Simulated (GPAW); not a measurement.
The system is ZrAs.

```xyz
2
Lattice="2.9486 0.0000 0.0000 -1.4743 2.5535 0.0000 0.0000 0.0000 5.8101" Properties=species:S:1:pos:R:3 pbc="T T T"
Zr    0.0000    0.0000    2.2580
As    0.0000    0.0000    5.7292
```

The cell was built by a generator and needn't be a form met in nature.

Base run:

| Quantity | Value |
| --- | --- |
| Program | GPAW 26.7.0 |
| Functional | r2SCAN |
| Potentials or basis | GPAW PAW data sets (gpaw-data 1.2.1) |
| Cutoff | 600 eV |
| Basis | pw |
| k mesh | 10 × 10 × 5 |
| Occupations | fermi-dirac, width 0.05 eV |
| Spin | no spin polarisation |

Its results: band gap on the k mesh none (metal or under the smearing width); pressure 15.8 GPa; largest force 4.794 eV/Å.

Question: The run is repeated on the same cell with these changes: hubbard terms from none to Zr d U = 5 eV. What comes out?

Answer: Band gap on the k mesh none (metal or under the smearing width); pressure 23.7 GPa; largest force 5.257 eV/Å.

Caveats: the PAW data sets were made with another functional, which shifts forces and pressure a little; U without spin polarisation on a metal has little footing (some runs); the U is typed as a test and isn't derived for this compound (some runs).

Wall-clock times with 2 atoms in the input: r2SCAN single point, 69 s; r2SCAN+U single point, 81 s. They ran on one thread of Arm Neoverse V2. This isn't a like-for-like benchmark. The hosts were shared with other jobs.
